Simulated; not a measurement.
Au started in the widest void in zincblende MgS, 65 atoms, charge +1

Theory: DFT, PBEsol, PAW, plane waves.

Command:

```sh
dft run in.yaml --threads 8 --pin off --max-ram 118750MiB --runs-dir r --events-out ev --progress --plain --backend cuda --devices 0, --max-vram 170GiB
```

The input less its lattice and atoms:

```yaml
crystal:
  symmetry: { detect: false }
kpoints:
  mp_grid: { grid: [1, 1, 1], shift: [0.25, 0.25, 0.25] }
hamiltonian:
  xc: pbesol
total_charge: 1
scf:
  occupations: { method: fermi_dirac, width: 0.01 }
relax:
  f_tol: 0.03
  max_steps: 80
  escape_saddle: false
  adjacent_minimum: "off"
output:
  forces: true
  eigenvalues: true
  populations: true
  charged_corrections: { epsilon: 8 }
```

Start:

```
Mg S Au
1.0
    11.30307    0.00000    0.00000
     0.00000   11.30307    0.00000
     0.00000    0.00000   11.30307
Mg S Au
32 32 1
Cartesian
  0.0182 11.3010 0.0181
  0.0449 0.0060 5.6509
  11.2774 5.6417 0.0031
  0.0237 5.6662 5.6252
  5.6520 0.0163 11.2906
  5.6187 11.2980 5.6481
  5.6511 5.6314 11.3001
  5.6792 5.6285 5.6102
  2.8271 2.8245 11.3001
  2.8092 2.8568 5.6092
  2.8083 8.4664 11.2864
  2.8383 8.4818 5.6649
  8.4857 2.8289 11.2929
  8.4784 2.8535 5.6580
  8.4258 8.5025 11.2772
  8.4522 8.4839 5.6405
  2.7874 11.2953 2.8286
  2.8027 0.0014 8.5019
  2.8505 5.7070 2.8013
  2.8308 5.6628 8.4692
  8.4767 11.2685 2.8307
  8.4729 11.2499 8.5243
  8.4617 5.6700 2.8009
  8.4777 5.5978 8.4735
  0.0016 2.8054 2.8403
  0.0483 2.8168 8.4967
  11.2696 8.4506 2.8596
  0.0037 8.4437 8.4898
  5.6650 2.7988 2.8230
  5.6192 2.8237 8.4606
  5.6776 8.5066 2.8312
  5.6302 8.4537 8.4854
  1.3687 1.3838 1.4209
  1.4318 1.4065 7.0622
  1.4020 7.0709 1.4185
  1.3784 7.0595 7.0436
  7.0475 1.4245 1.3873
  7.0907 1.3952 7.0464
  7.0174 7.0879 1.3997
  7.0628 7.0730 7.0895
  4.2324 4.2685 1.4254
  4.2062 4.2623 7.0456
  4.2320 9.8972 1.4078
  4.2528 9.9076 7.0405
  9.8711 4.2210 1.4092
  9.9230 4.2334 7.0505
  9.8861 9.8841 1.4500
  9.9070 9.8934 7.0835
  4.2420 1.4102 4.2551
  4.2610 1.4035 9.8969
  4.2064 7.0519 4.2686
  4.2319 7.0844 9.8907
  9.8685 1.4030 4.2132
  9.8637 1.4288 9.8883
  9.9279 7.0574 4.2438
  9.9014 7.0658 9.8860
  1.4175 4.2606 4.2263
  1.4173 4.2308 9.8827
  1.3779 9.8981 4.2430
  1.4219 9.8693 9.9008
  7.0970 4.2495 4.2404
  7.0809 4.2202 9.8972
  7.0156 9.8553 4.2220
  7.0693 9.8488 9.8951
  4.2711 4.2386 4.2381
```

Steps:

```csv
step,energy less the first (eV),largest force component (eV/Å)
start,0.000,1.695
1,-1.135,0.525
2,-1.268,0.039
3,-1.270,0.009
```

A structure on the way, about -1.14 eV from the start:

```
Mg S Au
1.0
    11.30307    0.00000    0.00000
     0.00000   11.30307    0.00000
     0.00000    0.00000   11.30307
Mg S Au
32 32 1
Direct
  0.00042 0.99991 0.00119
  0.99993 0.99794 0.49983
  0.99690 0.49946 0.99841
  0.00035 0.50181 0.49967
  0.49907 0.99900 0.99815
  0.49880 0.99964 0.50128
  0.50086 0.49980 0.99985
  0.50953 0.50703 0.50596
  0.24888 0.24899 0.99933
  0.24078 0.24426 0.50567
  0.24893 0.75134 0.99739
  0.24980 0.75035 0.50181
  0.75213 0.24991 0.99740
  0.75094 0.24945 0.50244
  0.74717 0.75107 0.99815
  0.75066 0.75236 0.50047
  0.24692 0.99817 0.24822
  0.24846 0.99812 0.75197
  0.24348 0.51091 0.24136
  0.24903 0.50106 0.74960
  0.75273 0.99719 0.25045
  0.74989 0.99828 0.75113
  0.75056 0.50155 0.24755
  0.75181 0.49753 0.75121
  0.99828 0.24761 0.24915
  0.99988 0.24968 0.75210
  0.99594 0.75037 0.25149
  0.99859 0.74824 0.75003
  0.50915 0.24014 0.24249
  0.50009 0.24776 0.74997
  0.50305 0.75298 0.24887
  0.49894 0.74954 0.75167
  0.12382 0.12456 0.12490
  0.12062 0.12010 0.62924
  0.11901 0.63047 0.11993
  0.12393 0.62476 0.62434
  0.62976 0.11953 0.11892
  0.62481 0.12456 0.62397
  0.62329 0.62520 0.12511
  0.62997 0.62955 0.63058
  0.37428 0.37598 0.12805
  0.37451 0.37531 0.62329
  0.37439 0.87495 0.12506
  0.37549 0.87532 0.62422
  0.87403 0.37439 0.12458
  0.87645 0.37508 0.62397
  0.87399 0.87418 0.12462
  0.87526 0.87552 0.62633
  0.37443 0.12657 0.37515
  0.37506 0.12463 0.87514
  0.37413 0.62326 0.37565
  0.37431 0.62473 0.87496
  0.87408 0.12499 0.37480
  0.87452 0.12410 0.87492
  0.87545 0.62464 0.37527
  0.87478 0.62561 0.87522
  0.12592 0.37500 0.37393
  0.12550 0.37435 0.87466
  0.12424 0.87474 0.37525
  0.12357 0.87431 0.87483
  0.62578 0.37590 0.37612
  0.62480 0.37462 0.87506
  0.62319 0.87413 0.37470
  0.62570 0.87393 0.87477
  0.37776 0.37482 0.37598
```

End:

```
Mg S Au
1.0
    11.30307    0.00000    0.00000
     0.00000   11.30307    0.00000
     0.00000    0.00000   11.30307
Mg S Au
32 32 1
Direct
  0.99941 0.99946 0.99952
  0.99738 0.99728 0.49877
  0.99758 0.49869 0.99747
  0.99910 0.50076 0.50079
  0.49854 0.99737 0.99734
  0.50037 0.99975 0.50071
  0.50044 0.50053 0.99988
  0.51241 0.51234 0.51198
  0.24848 0.24853 0.99963
  0.23770 0.23876 0.51030
  0.25050 0.75188 0.99749
  0.24869 0.75000 0.50100
  0.75185 0.25056 0.99708
  0.75016 0.24856 0.50109
  0.74970 0.74981 0.99975
  0.75234 0.75275 0.49895
  0.24837 0.99933 0.24843
  0.25057 0.99735 0.75220
  0.23836 0.51030 0.23947
  0.24864 0.50098 0.74993
  0.75207 0.99710 0.25063
  0.74963 0.99975 0.74988
  0.75018 0.50108 0.24852
  0.75244 0.49882 0.75279
  0.99872 0.24845 0.24837
  0.99745 0.25053 0.75224
  0.99743 0.75195 0.25064
  0.99961 0.74986 0.74997
  0.51139 0.23823 0.23841
  0.50055 0.24872 0.74987
  0.50072 0.75009 0.24878
  0.49867 0.75248 0.75267
  0.12441 0.12467 0.12472
  0.11798 0.11794 0.63152
  0.11826 0.63117 0.11835
  0.12458 0.62474 0.62476
  0.63173 0.11760 0.11776
  0.62455 0.12486 0.62478
  0.62453 0.62477 0.12486
  0.63267 0.63270 0.63283
  0.37459 0.37434 0.12770
  0.37505 0.37534 0.62205
  0.37467 0.87467 0.12534
  0.37477 0.87485 0.62435
  0.87443 0.37481 0.12500
  0.87476 0.37477 0.62456
  0.87481 0.87459 0.12428
  0.87494 0.87509 0.62568
  0.37438 0.12713 0.37439
  0.37461 0.12550 0.87477
  0.37525 0.62255 0.37538
  0.37478 0.62406 0.87497
  0.87460 0.12512 0.37491
  0.87472 0.12419 0.87473
  0.87457 0.62448 0.37494
  0.87504 0.62547 0.87522
  0.12591 0.37448 0.37460
  0.12553 0.37480 0.87473
  0.12539 0.87464 0.37482
  0.12423 0.87471 0.87488
  0.62318 0.37524 0.37523
  0.62384 0.37483 0.87478
  0.62399 0.87497 0.37495
  0.62543 0.87499 0.87507
  0.37718 0.37515 0.37638
```

Self-consistency was reached.

Time: 3.5 s of wall time on one NVIDIA GB200 with 8 processor threads, on a host shared with other runs; peak host memory 2 GiB.

(1) How much energy did the relaxation gain, and which atom moved most?

## Answers

(1) 1.27 eV in 3 steps, from a start with small random displacements (neighbours that lie too close to an added atom are first pushed off); atom 8 (Mg) moved 0.27 Å, the median atom 0.04 Å (drift of the whole cell removed).
